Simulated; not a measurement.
Relaxed bulk La₃Tl, space group Pm-3m (No. 221):

```xyz
4
Lattice="5.0849 0.0000 0.0000 0.0000 5.0849 0.0000 0.0000 0.0000 5.0849" Properties=species:S:1:pos:R:3 pbc="T T T"
La    0.0000    2.5425    2.5425
La    2.5425    2.5425    0.0000
La    2.5425    0.0000    2.5425
Tl    0.0000    0.0000    0.0000
```

Miller indices refer to the conventional cell of Pm-3m (No. 221), a = 5.085 Å, b = 5.085 Å, c = 5.085 Å, α = 90.00°, β = 90.00°, γ = 90.00°.

Consider the (100) slab of 4 planes, 7.6 Å thick with 15 Å of vacuum as cut; outer planes LaTl (top) and La (bottom), all atoms relaxed.

Method: DFT PBE, scalar-relativistic, plane waves, PAW. Cutoff 420 eV; k points 7×7×1 on the computed 8-atom cell (Γ-centred); Gaussian smearing, width 0.10 eV; no spin polarisation. A dipole correction removes the field between periodic images along c.

The slab's inner planes relax by over 3 % too, so it holds no bulk-like region.

**Question.** Estimate the surface energy (mean of both faces).

**Answer.** 0.76 J/m².

**Question.** Give the work function.

**Answer.** 2.76 eV (top), 2.87 eV (bottom).

**Question.** Predict the dipole of the slab along +c, per cell.

**Answer.** 0.0155 e·Å.

**Question.** The top two planes lie 2.542 Å apart in the bulk. How does relaxation change this?

**Answer.** The spacing becomes 2.529 Å (-0.5 %), and the top plane rumples by 0.418 Å.

With no bulk-like middle, the error of these values can't be bounded. Other terminations of this plane can be more stable.

Spin-orbit coupling is left out, which matters for the bands of heavy elements. The antiAuCu3 structure is a prototype's; whether La3Tl takes it wasn't checked.

γ = (E_slab − N·E_bulk)/2A = 2.450 eV / (2 × 25.86 Å²) = 47.4 meV/Å² = 0.76 J/m², with N = 8 atoms. The top plane, flat in the bulk, buckles with La 0.42 Å above Tl. The faces differ by 0.11 eV because the slab carries a dipole: a dipole layer of p per area A shifts the vacuum level by e·p/(ε0·A) = 180.95 V·Å × 0.0155 e·Å / 25.86 Å² = 0.11 eV.

Wall-clock times, where recorded: PBE cell relaxation (4 atoms), 18 s; PBE single point (2 runs, 4 to 8 atoms), 2.9 to 36 s each; PBE relaxation (8 atoms), 2 min. They ran on 2 threads of Arm Neoverse V1. Launch command: `dft run input.yaml --threads 2 --pin off --max-ram 5632MiB --backend cpu --events-out ev --progress --plain --runs-dir out`. Each time covers all that its run computed. The hosts were shared, and the program was a development build.
